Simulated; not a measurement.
An input (plane waves, PAW) for BaS in the WC-type structure that has something wrong with it:

```yaml
crystal:
  lattice:
    - [4.3601207102, 0.0, 0.0]
    - [-2.1800603551, 3.7759752986, 0.0]
    - [0.0, 0.0, 3.9748508368]
  atoms:
    - { symbol: Ba, position: [-3.700743415525e-17, 0.0, 0.0], spin: 2.0 }
    - { symbol: S, position: [0.6666666666667, 0.3333333333333, 0.5] }
basis:
  ecutwfc: 500
  ecutrho_ratio: 4
kpoints:
  mp_grid: { grid: [6, 6, 6] }
hamiltonian:
  xc: r2scan
scf:
  occupations: { method: gaussian, width: 0.05 }
  max_iter: 60
output:
  forces: true
  stress: true
```

Launched as:
```sh
dft run input.yaml --threads 2 --pin off --max-ram 2662MiB --backend cpu --events-out ev --progress --plain --runs-dir out
```

**Question.** What is wrong with it?

**Answer.** A moment without spin polarisation. Against the sound input: crystal.atoms[0].spin: 2.0 (the cap on iterations is only a precaution).

What the program printed:

```
Error: inconsistent input (magnetization.spin_polarized): false but per-atom `spin:`, `per_species`, `initial_magnetization`, `magnetic_field`, or `spin_locking` is set
```

The input was refused before any iteration. Run time: 0.02 s on 2 threads of Arm Neoverse V1, on a shared host, peak memory 0.03 GiB. The run before the change (r²SCAN, 500 eV, 6×6×6 mesh) gave:

| run | P (GPa) | gap on the mesh (eV) | cell moment (μB) | largest force component (eV/Å) |
| --- | --- | --- | --- | --- |
| sound | 0.0 | 2.40 | – | 0.000 |

The start was a prototype's sites filled with these elements. The Crystallography Open Database lists the compound in space group Fm-3m (rock salt), so this is a trial structure.

Of that run: Semilocal functionals underestimate band gaps, commonly by a third or more.
